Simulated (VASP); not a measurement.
# GaN: local potentials

GaN, F-43m (no. 216), 2 atoms in the cell. R2SCAN, local potentials; PAW potentials Ga_d, N (PBE set).

## Input

INCAR.step1:
```
  ALGO = Normal
  EDIFF = 1E-6
  ENCUT = 700
  ISMEAR = 0
  KPAR = 2
  LASPH = True
  LCHARG = False
  LMIXTAU = True
  LREAL = False
  LVHAR = True
  LWAVE = True
  METAGGA = R2SCAN
  NBANDS = 16
  NELM = 120
  PREC = Accurate
  SIGMA = 0.02
```

INCAR.step2, as INCAR.step1 but for:
```
- LVHAR = True
- LWAVE = True
+ ISTART = 1
+ LVTOT = True
+ LWAVE = False
```

KPOINTS:
```
Automatic mesh
0
Gamma
  11 11 11
  0 0 0
```

POSCAR:
```
GaN
1.0
    0.0000000000      2.2535006075      2.2535006075
    2.2535006075      0.0000000000      2.2535006075
    2.2535006075      2.2535006075      0.0000000000
Ga N
1 1
Direct
    0.0000000000      0.0000000000      0.0000000000
    0.2500000000      0.2500000000      0.2500000000
```

Commands (each step's output is kept before the next begins):
```
cat potpaw_PBE.64/Ga_d/POTCAR potpaw_PBE.64/N/POTCAR > POTCAR
cp INCAR.step1 INCAR
mpirun -np 2 vasp_std > vasp.out
mv LOCPOT LOCPOT.hartree
cp INCAR.step2 INCAR
mpirun -np 2 vasp_std > vasp.out
mv LOCPOT LOCPOT.total
```

## Result

- Top filled level over the potential at the emptiest point (eV): -4.67
- Mean exchange-correlation potential (eV): -12.63
- Exchange-correlation potential at the emptiest point (eV): -8.13

Limits: the top filled level is the valence top on the mesh where the run has a gap and the Fermi level where it has none, and both move with the k mesh; with a meta-GGA the file holds only the multiplicative part of the exchange-correlation potential.

VASP 6.6.1 took 88 s on 2 cores (AMD EPYC 7R13 (Zen 3)), a shared host.
